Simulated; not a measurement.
**LaBi: a single-point run**

Wanted: a converged single-point run for LaBi, and a check of what comes out. The structure is shown as the input types it. The cell is built on a prototype (zincblende) and needn't be the phase found in nature.

Method: density functional or hybrid calculation with the settings of its input, plane waves (as first typed).

5 further runs of the same task are left out: 1 for a known fault of the program, 4 that didn't finish.

**1. The system as given**

Symmetry: F-43m, No. 216, cubic system. The conventional cell has a = 7.388 Å, b = 7.388 Å, c = 7.388 Å, α = 90.00°, β = 90.00°, γ = 90.00°. Around La (site symmetry -43m) lie 4 Bi at 3.20 Å. Around Bi (site symmetry -43m) lie 4 La at 3.20 Å.

As a file:

```cif
data_structure
_symmetry_space_group_name_H-M 'P 1'
_symmetry_Int_Tables_number 1
_cell_length_a 5.2241
_cell_length_b 5.2241
_cell_length_c 5.2241
_cell_angle_alpha 60.000
_cell_angle_beta 60.000
_cell_angle_gamma 60.000
_cell_volume 100.82
loop_
_atom_site_label
_atom_site_type_symbol
_atom_site_fract_x
_atom_site_fract_y
_atom_site_fract_z
_atom_site_occupancy
La1 La 0.00000 0.00000 0.00000 1
Bi1 Bi 0.25000 0.25000 0.25000 1
```

**2. Input and run**

input.yaml

```yaml
crystal:
  lattice:
    - [0.0, 3.6940207657, 3.6940207657]
    - [3.6940207657, 0.0, 3.6940207657]
    - [3.6940207657, 3.6940207657, 0.0]
  atoms:
    - { symbol: La, position: [0.0, 0.0, 0.0] }
    - { symbol: Bi, position: [0.25, 0.25, 0.25] }
kpoints:
  mp_grid: { grid: [4, 4, 4] }
hamiltonian:
  xc: pbe
scf:
  occupations: { method: fixed }
  n_extra_bands: 4
  max_iter: 85
output:
  forces: true
  stress: true
  eigenvalues: true
basis:
  ecutrho_ratio: 1
```

Launch:

```
$ dft run input.yaml --threads 4 --pin off --max-ram 3686MiB --backend cpu --events-out ev --progress --plain --runs-dir out
```

**Question.** How will this run end, and is anything wrong with its input?

This run ends as converged, with warnings (cutoff below recommended). Its log warns: «basis.ecutrho_ratio = 1 (ecutrho = 420 eV) is below the records' recommended 1680 eV»

In the input, basis.ecutrho_ratio is 1. The grid or cutoff for the density and potential is too coarse for the wavefunction basis: a density holds Fourier components up to twice the waves' wavevector.

The test: delete basis.ecutrho_ratio (the default then holds).

Cost: of two timed runs behind this (inputs of 2 atoms), the shorter took 0.74 s of wall time and the longer 1 s, on 4 threads (processor not recorded). For example: PBE single point, 1 s. The program was a development build.
